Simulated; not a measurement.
Cu Kα1 powder pattern (kinematic, no thermal factors).
```tsv
2θ (°)	relative intensity
14.97	2
28.39	1
28.84	2
30.16	15
30.21	5
32.25	1
34.98	100
38.24	1
50.27	33
50.34	33
59.75	2
59.78	5
59.84	2
62.71	17
62.82	5
73.89	10
81.78	2
84.39	14
84.50	14
```

The pattern is computed from a structure relaxed with DFT PBE, scalar-relativistic, plane waves, PAW. No spin polarisation. Its elements are Mg, S, Zn.

Problem. Give the structure.

Solution. MgZn5S6.
Space group P-3m1 (No. 164). a = 3.627 Å, b = 3.627 Å, c = 17.736 Å, α = 90.00°, β = 90.00°, γ = 120.00°
```json
{"atom": "Mg", "site": "1a", "symmetry": "-3m.", "x": "0.0000", "y": "0.0000", "z": "0.0000"}
{"atom": "Zn", "site": "2d", "symmetry": "3m.", "x": "0.6667", "y": "0.3333", "z": "0.6656"}
{"atom": "Zn", "site": "1b", "symmetry": "-3m.", "x": "0.0000", "y": "0.0000", "z": "0.5000"}
{"atom": "Zn", "site": "2d", "symmetry": "3m.", "x": "0.6667", "y": "0.3333", "z": "0.1686"}
{"atom": "S", "site": "2d", "symmetry": "3m.", "x": "0.3333", "y": "0.6667", "z": "0.5828"}
{"atom": "S", "site": "2c", "symmetry": "3m.", "x": "0.0000", "y": "0.0000", "z": "0.2515"}
{"atom": "S", "site": "2d", "symmetry": "3m.", "x": "0.3333", "y": "0.6667", "z": "0.0868"}
```

A pattern alone doesn't exclude other cells with like lines; this is the one computed.

Another cell of MgZn5S6 relaxed alike, in P31m, lies 264 meV/atom lower, so this cell isn't the stable form at this level.

The structure comes from a generated guess; another structure or a mixture of phases may lie lower.

Wall time of the runs with 12 atoms in the input, where recorded: PBE single point, 3.6 min; PBE cell relaxation (2 runs), 3.6 to 4.8 min each. They ran on one thread of Intel Xeon at 2.5 GHz (Skylake/Cascade Lake). Launch command: `dft run input.yaml --threads 1 --pin off --max-ram 2560MiB --backend cpu --events-out ev --progress --plain --runs-dir out`. Each time covers all that its run computed. The hosts were shared, and the program was a development build.
